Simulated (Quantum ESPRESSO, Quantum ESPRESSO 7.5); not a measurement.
# Si(111), Cl on both faces, 5 bilayers against a metal electrode, stepped through the charge of the slab

What law, if any, do the results for Si(111), Cl on both faces, 5 bilayers against a metal electrode follow against the charge of the slab?

Program: Quantum ESPRESSO 7.5. Level of theory: plane-wave DFT, PBE, GBRV ultrasoft pseudopotentials. Results are calculated unless marked as measured.

### Step 1. The structure

It takes space group Fd-3m (No. 227, cubic). Conventional cell: a = 5.470 Å, b = 5.470 Å, c = 5.470 Å, α = 90.00°, β = 90.00°, γ = 90.00°. Nearest to Si lie 4 Si at 2.37 Å.

Structure file:

```cif
data_structure
_symmetry_space_group_name_H-M 'Fd-3m:1'
_symmetry_Int_Tables_number 227
_cell_length_a 5.4700
_cell_length_b 5.4700
_cell_length_c 5.4700
_cell_angle_alpha 90.000
_cell_angle_beta 90.000
_cell_angle_gamma 90.000
_cell_volume 163.67
loop_
_atom_site_label
_atom_site_type_symbol
_atom_site_symmetry_multiplicity
_atom_site_Wyckoff_symbol
_atom_site_fract_x
_atom_site_fract_y
_atom_site_fract_z
_atom_site_occupancy
Si1 Si 8 a 0.00000 0.00000 0.00000 1
```

Set-up: The slab is relaxed neutral, then held. ESM with bc3: vacuum below and a metal electrode about 6 Å above the top atoms. Fermi-Dirac smearing of 0.004 Ry and a dense mesh. Charges are set per cell from the starting area. The slabs take the lattice constants of the bulk relaxed by the same program.

Members 2, 3, 4.5, 6, 7 and 8 took the same steps and show in the table alone.

### Step 2. Relaxing cell and ions of the reference

The bulk crystal is relaxed in cell and atoms; the members are built on its lattice constants.

The input, ref.vc.in:

```
&control
  prefix = 'ref.vc'
  outdir = './out'
  pseudo_dir = './pseudo'
  nstep = 40
  forc_conv_thr = 0.0003
  calculation = 'vc-relax'
/
&system
  ibrav = 0
  nat = 6
  ntyp = 1
  ecutwfc = 50
  ecutrho = 250
  occupations = 'smearing'
  smearing = 'fd'
  degauss = 0.002
/
&electrons
  conv_thr = 1e-09
  mixing_beta = 0.4
  electron_maxstep = 120
/
&ions
/
&cell
  press_conv_thr = 0.3
/
ATOMIC_SPECIES
  Si  28.0850  si_pbe_v1.uspp.F.UPF
CELL_PARAMETERS angstrom
  3.86787409309041 0.00000000000000 0.00000000000000
  -1.93393704654521 3.34967722325600 0.00000000000000
  0.00000000000000 0.00000000000000 9.47431791740176
ATOMIC_POSITIONS crystal
  Si  0.000000000000 0.000000000000 0.000000000000
  Si  0.333333333333 0.666666666667 0.083333333333
  Si  0.333333333333 0.666666666667 0.333333333333
  Si  0.666666666667 0.333333333333 0.416666666667
  Si  0.666666666667 0.333333333333 0.666666666667
  Si  0.000000000000 0.000000000000 0.750000000000
K_POINTS automatic
  7 7 3 0 0 0
```

Run with:

```sh
$ OMP_NUM_THREADS=1 mpirun -n 4 pw.x -nk 4 -in ref.vc.in > ref.vc.out
```

Log:

```text
Program PWSCF v.7.5 starts
[citation notice left out]

     Parallel version (MPI & OpenMP), running on       4 processor cores
     Number of MPI processes:                 4
     Threads/MPI process:                     1

     MPI processes distributed on     1 nodes
[...]
Current dimensions of program PWSCF are:
     Max number of different atomic species (ntypx) = 10
     Max number of k-points (npk) =  40000
     Max angular momentum in pseudopotentials (lmaxx) =  4
     Found identity + (  0.3333 -0.3333  0.3333) symmetry
     This is a supercell, fractional translations are disabled
     Message from routine setup:
     using ibrav=0 with symmetry is DISCOURAGED, use correct ibrav instead

     K-points division:     npool     =       4
     Subspace diagonalization in iterative solution of the eigenvalue problem:
     a serial algorithm will be used

     G-vector sticks info
     --------------------
     sticks:   dense  smooth     PW     G-vecs:    dense   smooth      PW
     Sum         925     745    211                55459    39597    6145

     Using Slab Decomposition

     bravais-lattice index     =            0
     lattice parameter (alat)  =       7.3092  a.u.
     unit-cell volume          =     828.3614 (a.u.)^3
     number of atoms/cell      =            6
     number of atomic types    =            1
     number of electrons       =        24.00
     number of Kohn-Sham states=           16
     kinetic-energy cutoff     =      50.0000  Ry
     charge density cutoff     =     250.0000  Ry
     scf convergence threshold =      1.0E-09
     mixing beta               =       0.4000
     number of iterations used =            8  plain     mixing
     energy convergence thresh.=      1.0E-04
     force convergence thresh. =      3.0E-04
     press convergence thresh. =      3.0E-01
     Exchange-correlation= SLA  PW   PBE  PBE
                           (   1   4   3   4   0   0   0)
     nstep                     =           40

     celldm(1)=   7.309223  celldm(2)=   0.000000  celldm(3)=   0.000000
     celldm(4)=   0.000000  celldm(5)=   0.000000  celldm(6)=   0.000000

     crystal axes: (cart. coord. in units of alat)
               a(1) = (   1.000000   0.000000   0.000000 )
               a(2) = (  -0.500000   0.866025   0.000000 )
               a(3) = (   0.000000   0.000000   2.449490 )

     reciprocal axes: (cart. coord. in units 2 pi/alat)
               b(1) = (  1.000000  0.577350 -0.000000 )
               b(2) = (  0.000000  1.154701  0.000000 )
               b(3) = (  0.000000 -0.000000  0.408248 )

     PseudoPot. # 1 for Si read from file:
     ./pseudo/si_pbe_v1.uspp.F.UPF
     Pseudo is Ultrasoft + core correction, Zval =  4.0
     Generated by new atomic code, or converted to UPF format
     Using radial grid of  899 points,  6 beta functions with:
                l(1) =   0
                l(2) =   0
                l(3) =   1
                l(4) =   1
                l(5) =   2
                l(6) =   2
     Q(r) pseudized with  8 coefficients,  rinner =    0.900   0.900   0.900
                                                       0.900   0.900

     atomic species   valence    mass     pseudopotential
     Si                4.00    28.08500     Si( 1.00)

      6 Sym. Ops. (no inversion) found

   Cartesian axes

     site n.     atom                  positions (alat units)
         1        Si     tau(   1) = (   0.0000000   0.0000000   0.0000000  )
         2        Si     tau(   2) = (  -0.0000000   0.5773503   0.2041241  )
         3        Si     tau(   3) = (  -0.0000000   0.5773503   0.8164966  )
         4        Si     tau(   4) = (   0.5000000   0.2886751   1.0206207  )
         5        Si     tau(   5) = (   0.5000000   0.2886751   1.6329932  )
         6        Si     tau(   6) = (   0.0000000   0.0000000   1.8371173  )

     number of k points=    20  Fermi-Dirac smearing, width (Ry)=  0.0020
                       cart. coord. in units 2pi/alat
        k(    1) = (   0.0000000   0.0000000   0.0000000), wk =   0.0136054
        k(    2) = (   0.0000000   0.0000000   0.1360828), wk =   0.0272109
        k(    3) = (   0.0000000   0.1649572   0.0000000), wk =   0.0816327
        k(    4) = (   0.0000000   0.1649572   0.1360828), wk =   0.0816327
        k(    5) = (   0.0000000   0.3299144   0.0000000), wk =   0.0816327
        k(    6) = (   0.0000000   0.3299144   0.1360828), wk =   0.0816327
        k(    7) = (   0.0000000   0.4948717   0.0000000), wk =   0.0816327
        k(    8) = (   0.0000000   0.4948717   0.1360828), wk =   0.0816327
        k(    9) = (   0.1428571   0.2474358   0.0000000), wk =   0.0816327
        k(   10) = (   0.1428571   0.2474358   0.1360828), wk =   0.1632653
[...]
k(   20) = (  -0.1428571  -0.4123930   0.1360828), wk =   0.1632653

     Dense  grid:    55459 G-vectors     FFT dimensions: (  40,  40,  96)

     Smooth grid:    39597 G-vectors     FFT dimensions: (  36,  36,  81)

     Estimated max dynamical RAM per process >      94.60 MB

     Estimated total dynamical RAM >     337.78 MB

     Initial potential from superposition of free atoms

     starting charge      23.9960, renormalised to      24.0000
     Starting wfcs are   24 randomized atomic wfcs

     total cpu time spent up to now is        1.0 secs

     per-process dynamical memory:    49.5 Mb

     Self-consistent Calculation

     iteration #  1     ecut=    50.00 Ry     beta= 0.40
     Davidson diagonalization with overlap
     ethr =  1.00E-02,  avg # of iterations =  3.0

     Threshold (ethr) on eigenvalues was too large:
     Diagonalizing with lowered threshold

     Davidson diagonalization with overlap
     ethr =  6.29E-04,  avg # of iterations =  1.4

     total cpu time spent up to now is        2.9 secs

     total energy              =     -57.58377311 Ry
     estimated scf accuracy    <       0.16128790 Ry

     iteration #  2     ecut=    50.00 Ry     beta= 0.40
[...]
total energy              =     -57.57652285 Ry
     estimated scf accuracy    <       0.04737404 Ry

     iteration #  3     ecut=    50.00 Ry     beta= 0.40
[...]
total energy              =     -57.57907452 Ry
     estimated scf accuracy    <       0.00067857 Ry

     iteration #  4     ecut=    50.00 Ry     beta= 0.40
[...]
total energy              =     -57.57943090 Ry
     estimated scf accuracy    <       0.00001943 Ry

[...]
NEW-OLD atomic charge density approx. for the potential
     New effective cutoffs (rho, wfc):  250.02   50.05

     total cpu time spent up to now is       19.2 secs

     per-process dynamical memory:    52.9 Mb

     Self-consistent Calculation

     iteration #  1     ecut=    50.00 Ry     beta= 0.40
     Davidson diagonalization with overlap
     ethr =  1.00E-06,  avg # of iterations =  1.9

     Threshold (ethr) on eigenvalues was too large:
     Diagonalizing with lowered threshold

     Davidson diagonalization with overlap
     ethr =  2.70E-10,  avg # of iterations =  3.8

     total cpu time spent up to now is       21.2 secs

     total energy              =     -57.57945401 Ry
     estimated scf accuracy    <       0.00000007 Ry

[...]
iteration #  7     ecut=    50.00 Ry     beta= 0.40
[...]
End of self-consistent calculation

[...]
the Fermi energy is     6.3326 ev

!    total energy              =     -57.57945401 Ry
     estimated scf accuracy    <          2.8E-12 Ry
     smearing contrib. (-TS)   =      -0.00000001 Ry
     internal energy E=F+TS    =     -57.57945401 Ry

     The total energy is F=E-TS. E is the sum of the following terms:
     one-electron contribution =      14.85301611 Ry
     hartree contribution      =       3.40456695 Ry
     xc contribution           =     -25.79112762 Ry
     ewald contribution        =     -50.04590944 Ry

     convergence has been achieved in   7 iterations

     Forces acting on atoms (cartesian axes, Ry/au):

     atom    1 type  1   force =     0.00000000    0.00000000    0.00010799
     atom    2 type  1   force =    -0.00000000    0.00000000   -0.00010821
     atom    3 type  1   force =     0.00000000    0.00000000    0.00010781
     atom    4 type  1   force =    -0.00000000   -0.00000000   -0.00010865
     atom    5 type  1   force =     0.00000000   -0.00000000    0.00010872
     atom    6 type  1   force =    -0.00000000    0.00000000   -0.00010765

     Total force =     0.000265     Total SCF correction =     0.000001

     Computing stress (Cartesian axis) and pressure

          total   stress  (Ry/bohr**3)                   (kbar)     P=       -0.12
   0.00000031   0.00000000  -0.00000000            0.05        0.00       -0.00
   0.00000000   0.00000031  -0.00000000            0.00        0.05       -0.00
  -0.00000000  -0.00000000  -0.00000297           -0.00       -0.00       -0.44

     Energy error            =      1.8E-06 Ry
     Gradient error          =      1.1E-04 Ry/Bohr
     Cell gradient error     =      4.4E-01 kbar

     number of scf cycles    =   3
     number of bfgs steps    =   2

     enthalpy           old  =     -57.5794522479 Ry
     enthalpy           new  =     -57.5794540118 Ry

     CASE: enthalpy          _new < enthalpy          _old

     new trust radius        =       0.0012369169 bohr
     new conv_thr            =            1.0E-11 Ry

     new unit-cell volume =    827.28006 a.u.^3 (   122.59026 Ang^3 )
     density =      2.28254 g/cm^3

CELL_PARAMETERS (angstrom)
   3.866999056  -0.000000000  -0.000000000
  -1.933499528   3.348919419  -0.000000000
  -0.000000000  -0.000000000   9.466233040

ATOMIC_POSITIONS (crystal)
Si               0.0000000000        0.0000000000        0.0000322696
Si               0.3333333333        0.6666666667        0.0833011075
Si               0.3333333333        0.6666666667        0.3333657195
Si               0.6666666667        0.3333333333        0.4166344705
Si               0.6666666667        0.3333333333        0.6666988484
Si               0.0000000000        0.0000000000        0.7499675845

[...]
NEW-OLD atomic charge density approx. for the potential
     New effective cutoffs (rho, wfc):  250.10   50.07

     total cpu time spent up to now is       28.2 secs

     per-process dynamical memory:    52.9 Mb

[...]
!    total energy              =     -57.57945441 Ry
[...]
Total force =     0.000159     Total SCF correction =     0.000001
[...]
Self-consistent Calculation

     iteration #  1     ecut=    50.00 Ry     beta= 0.40
     Davidson diagonalization with overlap
     c_bands:  2 eigenvalues not converged
     ethr =  1.00E-06,  avg # of iterations = 17.4

     total cpu time spent up to now is       39.7 secs

     total energy              =     -57.58438617 Ry
     estimated scf accuracy    <       0.16494077 Ry

[...]
iteration # 11     ecut=    50.00 Ry     beta= 0.40
[...]
End of self-consistent calculation

          k = 0.0000 0.0000 0.0000 (  4907 PWs)   bands (ev):

    -5.8369  -4.4851  -4.4851   0.7135   0.7135   4.9954   4.9954   4.9954
     4.9954   5.9811   5.9811   5.9874   7.6699   7.6699   8.5387   8.5444

          k = 0.0000 0.0000 0.1362 (  4978 PWs)   bands (ev):

    -5.6781  -5.2118  -3.7125  -0.6551   2.5965   4.6479   4.8209   4.8209
     5.3300   5.3300   5.7480   5.7480   7.4694   8.0424   8.4685   8.8818

          k = 0.0000 0.1650 0.0000 (  4938 PWs)   bands (ev):

    -5.6042  -4.2616  -4.2544   0.7582   0.7722   3.3716   3.9751   4.3260
     4.3267   5.0045   5.4629   5.6652   8.1344   8.4904   8.5816   8.8246

          k = 0.0000 0.1650 0.1362 (  4937 PWs)   bands (ev):

    -5.4474  -4.9799  -3.4852  -0.5528   2.5101   3.3241   3.6260   4.5282
     4.5394   4.5896   5.0037   5.7241   8.0158   8.2627   8.5774   8.9887

          k = 0.0000 0.3300 0.0000 (  4926 PWs)   bands (ev):

    -4.9251  -3.6545  -3.5671   0.2761   0.3504   2.0230   2.2362   2.9301
     3.6274   4.5646   4.7364   4.8255   7.2239   8.3049   8.3507   8.6986

          k = 0.0000 0.3300 0.1362 (  4934 PWs)   bands (ev):

    -4.7847  -4.2917  -2.8670  -0.5632   1.3882   1.5287   1.8029   3.7565
     3.7918   4.0544   5.0310   5.1594   6.9203   7.7426   7.8278   8.4371

[...]
the Fermi energy is     6.3348 ev

!    total energy              =     -57.57945407 Ry
     estimated scf accuracy    <          2.4E-12 Ry
     smearing contrib. (-TS)   =      -0.00000001 Ry
     internal energy E=F+TS    =     -57.57945406 Ry

     The total energy is F=E-TS. E is the sum of the following terms:
     one-electron contribution =      14.85874052 Ry
     hartree contribution      =       3.40390231 Ry
     xc contribution           =     -25.79200910 Ry
     ewald contribution        =     -50.05008779 Ry

     convergence has been achieved in  11 iterations

     Forces acting on atoms (cartesian axes, Ry/au):

     atom    1 type  1   force =     0.00000000    0.00000000    0.00006479
     atom    2 type  1   force =    -0.00000000   -0.00000000   -0.00006503
     atom    3 type  1   force =     0.00000000    0.00000000    0.00006453
     atom    4 type  1   force =    -0.00000000   -0.00000000   -0.00006552
     atom    5 type  1   force =     0.00000000   -0.00000000    0.00006560
     atom    6 type  1   force =    -0.00000000    0.00000000   -0.00006436

     Total force =     0.000159     Total SCF correction =     0.000002

     Computing stress (Cartesian axis) and pressure

          total   stress  (Ry/bohr**3)                   (kbar)     P=        0.11
   0.00000128   0.00000000   0.00000000            0.19        0.00        0.00
   0.00000000   0.00000128   0.00000000            0.00        0.19        0.00
   0.00000000   0.00000000  -0.00000037            0.00        0.00       -0.05

[...]
=------------------------------------------------------------------------------=
   JOB DONE.
=------------------------------------------------------------------------------=
```

Run time: 52 s. Hardware: 4 MPI ranks of Arm Neoverse V1, shared host; peak memory 0.45 GiB.

Little changed from the start: no atom moved by 0.005 Å and no cell edge by 0.1 %.

 The last row is no step: it is a fresh SCF in the final cell with a new plane-wave basis, +0 meV from the row before.

Read from the output:

* free energy: -783.4084 eV
* Fermi energy: 6.335 eV

(Part 1 of 4 ends here.)

[Logs are printed without paths, hosts, clocks, repeated set-up lines and the standing remarks that a program may print on its own settings, such as how far it seeks lower states.]

[Hosts, paths, dates, database ids (printed as entryN), source tags and the programs' standing remarks are cut or masked in the printed files.]

[Maps of the electrostatic potential energy from the unnamed code leave out the sawtooth potential of an applied field or a dipole correction, so their vacuum need not be flat; planar profiles and work functions include it.]
